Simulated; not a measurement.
**Slab of rocksalt MgO (100), 3 layers**

The slab is cut from the rocksalt crystal, which needn't be the stable phase, as relaxed on PAW files (9.29 Å³/atom), with 16 Å of vacuum and a dipole correction:

```
CELL_PARAMETERS angstrom
2.97277 0.00000 0.00000
0.00000 2.97277 0.00000
0.00000 0.00000 20.20410
ATOMIC_POSITIONS crystal
Mg 0.25000 0.25000 0.39596
O 0.75000 0.75000 0.39596
Mg 0.75000 0.75000 0.50000
O 0.25000 0.25000 0.50000
Mg 0.25000 0.25000 0.60404
O 0.75000 0.75000 0.60404
```

All numbers are r²SCAN results (scalar-relativistic) from the program, with a Γ-centred 10×10×1 k mesh, Fermi–Dirac smearing of 0.02 eV, no spin polarisation. Methods: LAPW: all electrons, basis error target 1 meV/atom; PAW: frozen-core files, cutoff 500 eV.

The bulk energy comes from a cell in the slab's orientation on a 10×10×7 mesh. The surface energy is (E(slab) − N·E(bulk))/2A at zero smearing, the mean of both faces; thin slabs carry quantum-size effects.

The PAW files were made under PBE.

Question: As cut, the LAPW slab lies 1.225 eV above 6 atoms of bulk. What surface energy is that?

Answer: Over two faces of 8.84 Å² it is 69.3 meV/Å², and times 16.02 J/m² per eV/Å² that gives γ = 1.110 J/m².

Question: What do relaxation and the other method give?

Answer: 

| method | γ as cut (J/m²) | γ relaxed (J/m²) |
| --- | --- | --- |
| LAPW | 1.110 | 1.093 |
| PAW | 1.111 | 1.095 |

Question: How do the spacings between the planes relax?

Answer: From the bottom face up: d12 +0.1 % of 2.102 Å, d23 +0.1 % of 2.102 Å. The outer plane rumples by 0.042 Å.

Question: Where do the band edges lie?

Answer: On the k mesh: gap 4.15 eV, valence top 5.44 eV below the vacuum level.

Question: What changes if the images along the normal are cut off in place of the dipole correction?

Answer: LAPW then gives: gap 4.16 eV, valence top 5.44 eV below the vacuum level; PAW: gap 4.15 eV, valence top 5.44 eV below the vacuum level.

Question: A 1s core hole is made on one atom of each kind in every 1×1 cell (PAW hole dataset, neutral cell, valence without spin). What does it cost by layer?

Answer: layer 1 1305.85 eV, layer 2 1306.23 eV. Shifts between layers mean more than the absolute values, and a whole layer of holes screens otherwise than one hole.

Time and hardware: 9 timed runs behind this (inputs of 4 to 6 atoms) took 1.9 to 58 s of wall time each (median 20 s), on 2 threads of Intel Xeon 6975P-C (Granite Rapids). Launch command: `dft run input.yaml --threads 2 --pin off --max-ram 4096MiB --backend cpu --events-out ev --progress --plain --runs-dir out`. The hosts were shared, and the program was a development build.
